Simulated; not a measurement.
Method: DFT PBE, scalar-relativistic, plane waves, PAW. Settings: cutoff 420 eV, Γ-centred meshes spaced at most about 0.3 Å⁻¹, and about 0.25 Å⁻¹ or finer for metals (2π included), Gaussian smearing. Collinear spin in cells that started with moments and kept them past the coarse steps, no spin elsewhere.

All energies are static (0 K, no zero-point motion). All come from trial cells, and lower structures may exist.

**Question.** Which of these relaxed structures of Ca2TaO2 is the lowest in energy?
A.

```xyz
5
Lattice="3.9179 0.0000 0.0000 0.0000 4.0365 0.0000 0.0000 0.0000 8.5831" Properties=species:S:1:pos:R:3 pbc="T T T"
Ca    0.0000    0.0000    1.8426
Ca    0.0000    0.0000    6.7405
Ta    0.0000    2.0182    4.2916
O     0.0000    0.0000    4.2916
O     1.9590    2.0182    4.2916
```

B.

```xyz
5
Lattice="-2.0192 2.0192 5.9155 2.0192 -2.0192 5.9155 2.0192 2.0192 -5.9155" Properties=species:S:1:pos:R:3 pbc="T T T"
Ca    0.0000    0.0000    4.2124
Ca    0.0000    0.0000    7.6186
Ta    0.0000    0.0000    0.0000
O     0.0000    2.0192    0.0000
O     2.0192    0.0000    0.0000
```

C.

```xyz
10
Lattice="6.6306 0.0000 0.0000 0.0000 6.6306 0.0000 0.0000 0.0000 3.2903" Properties=species:S:1:pos:R:3 pbc="T T T"
Ca    1.0111    4.3264    1.6451
Ca    2.3042    1.0111    1.6451
Ca    5.6195    2.3042    1.6451
Ca    4.3264    5.6195    1.6451
Ta    0.0000    0.0000    0.0000
Ta    3.3153    3.3153    0.0000
O     2.1982    5.5135    0.0000
O     1.1171    2.1982    0.0000
O     4.4325    1.1171    0.0000
O     5.5135    4.4325    0.0000
```

**Answer.** B. It has space group I4/mmm (No. 139); the next, A, with space group Pmmm (No. 47), lies 0.36 eV/atom higher. Largest moments: B no spin, A no spin, C 0.6 μB. Counting O atoms around Ca and Ta (those within 1.25 times the shortest such distance or 1.15 times the sum of covalent radii, 1.27 where that leaves under three), the lowest has Ca 4, Ta 4 and the next has Ca 1, Ta 4.

These runs have no spin–orbit coupling, which can matter for Ta. In I4/mmm, Pmmm an odd number of electrons in the primitive cell allows no gap without spin; a larger cell or a magnetic state could open one. Another magnetic order may lie lower. Cells relaxed within their symmetry can be saddle points. Some types were kept out of the candidates beforehand, so the set may lack a known form.

Cost: 3 of the runs behind this (PBE cell relaxation; inputs of 5 to 10 atoms) took 9.9 to 20 min of wall time each, on one thread of Intel Xeon at 2.5 GHz (Skylake/Cascade Lake). Launch command: `dft run input.yaml --threads 1 --pin off --max-ram 2560MiB --backend cpu --events-out ev --progress --plain --runs-dir out`. The hosts were shared, so the times are rough. The program was a development build.
